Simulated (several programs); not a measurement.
# Many methods on one cell: CaClI (Janus 2H monolayer)

A free-standing Janus 2H monolayer of CaClI, relaxed with r2SCAN in the unnamed code, was computed with several methods. The sheet's in-plane cell has a = 4.145 Å, b = 4.145 Å (γ = 120.0°), and its outermost atoms lie 3.54 Å apart along the normal. Ca is surrounded by 3 Cl at 2.82 Å and 3 I at 3.14 Å; Cl is surrounded by 3 Ca at 2.82 Å; I is surrounded by 3 Ca at 3.14 Å. Simulation only: spin-unpolarised, and no claim that this is the phase found in nature.

```yaml
crystal:
  lattice:
    - [4.14526, 0.00000, 0.00000]
    - [-2.07263, 3.58990, 0.00000]
    - [0.00000, 0.00000, 31.21177]
  atoms:
    - { symbol: Ca, position: [0.33333, 0.66667, 0.29411] }
    - { symbol: Cl, position: [0.66667, 0.33333, 0.34216] }
    - { symbol: I, position: [0.66667, 0.33333, 0.22878] }
```
Two periodic directions, a and b.

Gaps and times are for a single point on this cell. Times are rough, from shared hosts (Arm Neoverse V1; Intel Xeon Processor @ 2.50GHz), and each method has its own mesh and cell size. PM6 (MOPAC), PM7 (MOPAC), GFN1-xTB (tblite), GFN2-xTB (tblite) treat a cluster of cells at its zone centre, which samples few k points: where these miss a band edge, the gap comes out too large for that reason alone. Gaps from k meshes are read at a limited set of points (mesh, symmetry points, PBE's band edges), so each method's own least gap may be somewhat smaller. xTB and the PM methods were fitted mostly to molecules, and can miss a solid's gap by electronvolts. Minimal bases can be far off for gaps. Times of the plane-wave rungs are withheld (a dash), since they come from other jobs, hosts and meshes; the meshes of hybrids and Hartree-Fock don't converge their gaps to the digits shown. d marks a direct gap, i an indirect one (no mark: not told apart).

```csv
method,kind,gap (eV),atoms computed,processor time
PM7 (MOPAC),semi-empirical,7.17,cluster,–
GFN1-xTB (tblite),tight binding,3.44,cluster,–
PM6 (MOPAC),semi-empirical,6.40,cluster,–
GFN2-xTB (tblite),tight binding,4.27,cluster,–
"light PBE (260 eV, its own mesh)",light plane-wave,3.08 i,3,5.7 s
PBE/single zeta (GPAW),small basis,3.21 i,3,–
PBE,semilocal,3.06 i,3,–
LDA,semilocal,2.87 i,3,–
r2SCAN,semilocal,3.42 i,3,–
PBE+SOC,semilocal,2.74 i,3,–
PBE0,hybrid,4.77 i,3,–
HSE06,hybrid,4.06 i,3,–
```

Against HSE06 (4.06 eV) the nearest gap at the points sampled is that of GFN2-xTB (tblite) (+0.21 eV) and the farthest that of PM7 (MOPAC) (+3.10 eV). HSE06 is only a yardstick of convenience: for gaps this wide it usually falls short of measured ones, so a larger value can be the better one.

Runs without a result: GLLB-SC (GPAW) (single point).

Only the rows marked +SOC include spin-orbit coupling.
